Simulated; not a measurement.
## LuSi2 from its elements: all-electron against pseudopotential results

```xyz
3
Lattice="4.0930 0.0000 0.0000 -2.0465 3.5446 0.0000 0.0000 0.0000 3.7688" Properties=species:S:1:pos:R:3 pbc="T T T"
Lu    0.0000    0.0000    0.0000
Si    0.0000    2.3631    1.8844
Si    2.0465    1.1815    1.8844
```

The cell comes from a relaxation on PAW files under the same functional, begun from a database entry that needn't be the ground state.

Computed with an electronic-structure code; functional PBE, scalar-relativistic. Settings: a Γ-centred 11×11×9 k mesh, Fermi–Dirac smearing of 0.05 eV, no spin polarisation. Methods: LAPW: all electrons, basis error target 0.5 meV/atom; PAW: frozen-core files, cutoff 420 eV.

The elements are taken as Lu hcp, Si diamond, each relaxed on PAW files under the same functional and computed by the same method as the compound; zero-point and thermal terms are left out.

Spin–orbit coupling is left out, which matters for the heavy atoms. The relaxed volume lies +11 % from the database entry's, so this cell isn't the real material's; missing dispersion or a faulty entry can cause that.

(1) What is the formation energy by LAPW, and how far do the other methods lie from it?

(2) Give the LAPW value for one formula unit in kJ/mol.

(3) How does the cell move when LAPW relaxes it further?

Results:

(1) -0.412 eV/atom; PAW 0.0 meV/atom. The compound is bound against these elements; other compounds of the system weren't compared.

(2) -0.412 eV/atom × 3 atoms × 96.485 kJ/(mol·eV) = -119.3 kJ/mol, at zero temperature and without zero-point motion.

(3) It takes no step: the LAPW pressure of 0.00 GPa and the forces already lie within the run's tolerances.

Time and hardware: 3 timed runs behind this (inputs of 3 atoms) needed 3 to 16 s of wall time each, on 2 threads of Intel Xeon 6975P-C (Granite Rapids). Launch command: `dft run input.yaml --threads 2 --pin off --max-ram 6144MiB --backend cpu --events-out ev --progress --plain --runs-dir out`. The hosts were shared, and the program was a development build.
